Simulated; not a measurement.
## Trial structures of SrFeO4: starts and ends

Theory: DFT PBE, scalar-relativistic, plane waves, PAW. Settings: cutoff 420 eV, Γ-centred meshes spaced at most about 0.3 Å⁻¹, and about 0.25 Å⁻¹ or finer for metals (2π included), Gaussian smearing. Collinear spin in cells that started with moments and kept them past the coarse steps, no spin elsewhere.

Each guess was relaxed in cell and atoms at zero pressure, within the symmetry of its start. These are static total energies at zero pressure. Coordination counts O atoms around Fe and Sr (those within 1.25 times the shortest such distance or 1.15 times the sum of covalent radii; the shortest distance is added where it is long for a bond).

| guess | made from | start group | V start (Å³/atom) | end group | V end (Å³/atom) | coordination at the end | gap on mesh (eV) | largest moment (μB) | E over the lowest end (meV/atom) |
| --- | --- | --- | --- | --- | --- | --- | --- | --- | --- |
| 1 | PrYCo4 type | F-43m | 13.1 | F-43m | 11.5 | Sr 12, Fe 12 from 2.7 Å | 0 | 3.3 | 798 |
| 2 | random cell | P6/mmm | 13.7 | ? | ? | ? | ? | ? | ? |
| 3 | TmInCu4 type | F-43m | 11.7 | F-43m | 12.1 | Sr 12, Fe 12 from 2.7 Å | 0 | 3.3 | 784 |
| 4 | HoCu4Ni type | P-6m2 | 12.7 | P-6m2 | 11.8 | Sr 15, Fe 6 | 0 | 2.6 | 0 |

Guess 2 as it starts:

```xyz
6
Lattice="4.2709 0.0000 0.0000 -2.1355 3.6987 0.0000 0.0000 0.0000 5.2032" Properties=species:S:1:pos:R:3 pbc="T T T"
Sr    0.0000    0.0000    0.0000
Fe    0.0000    0.0000    2.6016
O     0.0000    2.4658    1.3381
O     0.0000    2.4658    3.8650
O     2.1355    1.2329    3.8650
O     2.1355    1.2329    1.3381
```

**Question.** Predict the end of this guess and its energy over the lowest end.

**Answer.** It ends in space group P6/mmm (No. 191), with a = 3.590 Å, c = 6.078 Å, 11.3 Å³/atom and no gap, with moments up to 3.7 μB. It lies 79 meV/atom over the lowest end, above guess 4 and below guess 3. Counting O atoms around Fe and Sr, this end has Sr 12, Fe 12 from 2.5 Å and the lowest (guess 4) has Sr 15, Fe 6.

```cif
data_structure
_symmetry_space_group_name_H-M 'P6/mmm'
_symmetry_Int_Tables_number 191
_cell_length_a 3.5899
_cell_length_b 3.5899
_cell_length_c 6.0778
_cell_angle_alpha 90.000
_cell_angle_beta 90.000
_cell_angle_gamma 120.000
_cell_volume 67.83
loop_
_atom_site_label
_atom_site_type_symbol
_atom_site_symmetry_multiplicity
_atom_site_Wyckoff_symbol
_atom_site_fract_x
_atom_site_fract_y
_atom_site_fract_z
_atom_site_occupancy
Sr1 Sr 1 a 0.00000 0.00000 0.00000 1
Fe1 Fe 1 b 0.00000 0.00000 0.50000 1
O1 O 4 h 0.33333 0.66667 0.28326 1
```

Energies over the elements count from the elements' standard structures at the same level (O₂ as a molecule), with no fitted energy shifts.

**Question.** Is the lowest end bound against the elements?

**Answer.** Yes: its formation energy is −0.43 eV/atom. Whether it is stable depends on the other phases of the system, which aren't compared here.

For metals, differences of a few meV/atom aren't resolved. In such compounds of Fe a zero gap at this level may well be an artefact, since no Hubbard U is applied. The magnetic state reached may not be the lowest. Cells relaxed within their symmetry can be saddle points. A lower structure may well exist outside this small set. Some candidate types were left out of the draw beforehand, so a known form may be missing.

Cost: 4 of the runs behind this (PBE cell relaxation; inputs of 6 atoms) needed 2.1 to 6.8 min of wall time each, on one thread of Intel Xeon at 2.7 GHz. Launch command: `dft run input.yaml --threads 1 --pin off --max-ram 2560MiB --backend cpu --events-out ev --progress --plain --runs-dir out`. The hosts were shared, so the times are rough. The program was a development build.
